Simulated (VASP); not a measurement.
# Settings for AlCo: equation of state

AlCo, Pm-3m (no. 221), 2 atoms in the cell. PBE; PAW potentials Co, Al (PBE set). VASP 6.6.1.

Wanted: equilibrium volume within 1 %; bulk modulus within 5 %.

What the run is for: equation of state.

Caution: the series after EDIFF ran at its loose choice, so their scatter is partly unfinished convergence.

The series start from Plane-wave cutoff (eV): 350; Smearing width (eV): 0.1; k-point mesh: 13 × 13 × 13; Volumes: 5 from 0.92 to 1.08; Precision mode (PREC): Accurate; Electronic threshold (eV): 1e-6; Aspherical gradient terms in the spheres (LASPH): yes; Start of each volume: each volume from scratch. Each series keeps the choices made before it, and each single choice may use up half of a tolerance. Times cover all steps of a run.

## Plane-wave cutoff (eV)

| Plane-wave cutoff (eV) | Equilibrium volume (Å³/atom) | Bulk modulus (GPa) |
|---|---|---|
| 220 | 11.59 | 161.7 |
| 270 | 11.61 | 178.4 |
| 310 | 11.6 | 179.1 |
| 350 | 11.6 | 179.3 |
| 400 | 11.59 | 179.4 |
| 470 | 11.59 | 179.1 |
| 570 | 11.59 | 179.1 |
| 710 (reference) | 11.59 | 179 |

Chosen: 270, the loosest value from which every tighter one stays within half of the tolerance.

## Smearing width (eV)

| Smearing width (eV) | Equilibrium volume (Å³/atom) | Bulk modulus (GPa) | Time (s) |
|---|---|---|---|
| 0.4 | 11.62 | 177.1 | 34 |
| 0.3 | 11.61 | 178.2 | 34 |
| 0.2 | 11.61 | 178.4 | 30 |
| 0.15 | 11.61 | 178.8 | 28 |
| 0.1 | 11.61 | 178.4 | 30 |
| 0.05 (reference) | 11.61 | 178.2 | 30 |

Chosen: 0.4.

These runs use the 13 × 13 × 13 mesh, and narrower widths need denser meshes.

## k-point mesh

| k-point mesh | Equilibrium volume (Å³/atom) | Bulk modulus (GPa) | Time (s) |
|---|---|---|---|
| 4 × 4 × 4 | 11.79 | 177.4 | 19 |
| 5 × 5 × 5 | 11.59 | 171.6 | 19 |
| 7 × 7 × 7 | 11.61 | 180.3 | 21 |
| 8 × 8 × 8 | 11.63 | 179.8 | 27 |
| 11 × 11 × 11 | 11.62 | 178.5 | 28 |
| 13 × 13 × 13 | 11.62 | 177.1 | 34 |
| 15 × 15 × 15 (reference) | 11.62 | 178.1 | 34 |

Chosen: 7 × 7 × 7.

## Volumes

| Volumes | Equilibrium volume (Å³/atom) | Bulk modulus (GPa) | Time (s) |
|---|---|---|---|
| 5 from 0.88 to 1.12 | 11.6 | 178.2 | 19 |
| 5 from 0.92 to 1.08 | 11.61 | 180.3 | 21 |
| 7 from 0.91 to 1.09 (reference) | 11.6 | 178.4 | 26 |

Chosen: 5 from 0.88 to 1.12.

## Precision mode (PREC)

| Precision mode (PREC) | Equilibrium volume (Å³/atom) | Bulk modulus (GPa) | Time (s) |
|---|---|---|---|
| SingleN | 11.63 | 176.6 | 16 |
| Normal | 11.6 | 178.3 | 17 |
| Accurate (reference) | 11.6 | 178.2 | 19 |

Chosen: SingleN.

## Electronic threshold (eV)

| Electronic threshold (eV) | Equilibrium volume (Å³/atom) | Bulk modulus (GPa) | Time (s) |
|---|---|---|---|
| 0.001 | 11.63 | 176.5 | 12 |
| 0.0001 | 11.63 | 176.7 | 13 |
| 1e-5 | 11.63 | 176.6 | 14 |
| 1e-6 | 11.63 | 176.6 | 16 |
| 1e-7 (reference) | 11.63 | 176.6 | 17 |

Chosen: 0.001.

## Aspherical gradient terms in the spheres (LASPH)

| Aspherical gradient terms in the spheres (LASPH) | Equilibrium volume (Å³/atom) | Bulk modulus (GPa) | Time (s) |
|---|---|---|---|
| no | 11.64 | 176 | 5.0 |
| yes (reference) | 11.63 | 176.5 | 12 |

Chosen: no.

## Start of each volume

| Start of each volume | Equilibrium volume (Å³/atom) | Bulk modulus (GPa) | Time (s) |
|---|---|---|---|
| each volume from scratch | 11.64 | 176 | 5.0 |
| orbitals of the volume before (WAVECAR) | 11.64 | 176.1 | 4.9 |

Chosen: each volume from scratch; no other choice that stays within half of the tolerance saves 30 % of the time.

## All choices together

| Input | Equilibrium volume (Å³/atom) | Bulk modulus (GPa) |
|---|---|---|
| the program's defaults (naive) | 11.58 | 177.8 |
| chosen settings | 11.64 | 176 |
| reference settings throughout | 11.59 | 179.2 |

The tolerance is met.

## The input

INCAR:
```
GGA      = PE             # functional
ISPIN    = 2              # spin polarisation
MAGMOM   = 2 0            # initial moments
LORBIT   = 11             # projections on sites
ISMEAR   = 1              # smearing method
SIGMA    = 0.4            # smearing width, eV
LWAVE    = F              # write WAVECAR
LCHARG   = F              # write CHGCAR
ISIF     = 2              # what is computed and relaxed
NSW      = 0              # ionic steps
PREC     = SingleN        # precision mode
LASPH    = F              # aspherical terms in the spheres
LREAL    = F              # projectors in reciprocal space
ALGO     = Normal         # electronic algorithm
EDIFF    = 0.001          # SCF threshold, eV
NELM     = 200            # most SCF steps
GGA_COMPAT= F            
ENCUT    = 270            # plane-wave cutoff, eV
LMAXMIX  = 4              # l up to which the mixer works
KPAR     = 4             
```

KPOINTS:
```
Automatic mesh
0
Gamma
  7 7 7
  0 0 0
```

POSCAR.step1:
```
AlCo
1.0
    2.7017889051      0.0000000000      0.0000000000
    0.0000000000      2.7017889051      0.0000000000
    0.0000000000      0.0000000000      2.7017889051
Co Al
1 1
Direct
    0.5000000000      0.5000000000      0.5000000000
    0.0000000000      0.0000000000      0.0000000000
```

POSCAR.step2:
```
AlCo
1.0
    2.7618482194      0.0000000000      0.0000000000
    0.0000000000      2.7618482194      0.0000000000
    0.0000000000      0.0000000000      2.7618482194
Co Al
1 1
Direct
    0.5000000000      0.5000000000      0.5000000000
    0.0000000000      0.0000000000      0.0000000000
```

POSCAR.step3:
```
AlCo
1.0
    2.8194032100      0.0000000000      0.0000000000
    0.0000000000      2.8194032100      0.0000000000
    0.0000000000      0.0000000000      2.8194032100
Co Al
1 1
Direct
    0.5000000000      0.5000000000      0.5000000000
    0.0000000000      0.0000000000      0.0000000000
```

POSCAR.step4:
```
AlCo
1.0
    2.8746996645      0.0000000000      0.0000000000
    0.0000000000      2.8746996645      0.0000000000
    0.0000000000      0.0000000000      2.8746996645
Co Al
1 1
Direct
    0.5000000000      0.5000000000      0.5000000000
    0.0000000000      0.0000000000      0.0000000000
```

POSCAR.step5:
```
AlCo
1.0
    2.9279469077      0.0000000000      0.0000000000
    0.0000000000      2.9279469077      0.0000000000
    0.0000000000      0.0000000000      2.9279469077
Co Al
1 1
Direct
    0.5000000000      0.5000000000      0.5000000000
    0.0000000000      0.0000000000      0.0000000000
```

Commands (each step's output is kept before the next begins):
```
cat potpaw_PBE.64/Co/POTCAR potpaw_PBE.64/Al/POTCAR > POTCAR
cp POSCAR.step1 POSCAR
mpirun -np 4 vasp_std > vasp.out
cp POSCAR.step2 POSCAR
mpirun -np 4 vasp_std > vasp.out
cp POSCAR.step3 POSCAR
mpirun -np 4 vasp_std > vasp.out
cp POSCAR.step4 POSCAR
mpirun -np 4 vasp_std > vasp.out
cp POSCAR.step5 POSCAR
mpirun -np 4 vasp_std > vasp.out
```

The naive input happens to agree within the tolerance here, in 7.5 s.

The chosen input took VASP 6.6.1 5.0 s on 4 cores (Intel Xeon Platinum 8259CL @ 2.50GHz (Skylake/Cascade Lake)), a shared host.

## An input that fails: cutoff far too low, on coarse grids (PREC = Low)

The electronic steps end as usual, but the curve of energy over volume can't be fitted.

Changes against the starting input:
```
(all steps)
- PREC = Accurate
- NELM = 200
- ENCUT = 350
+ PREC = Low
+ NELM = 57
+ ENCUT = 160
```
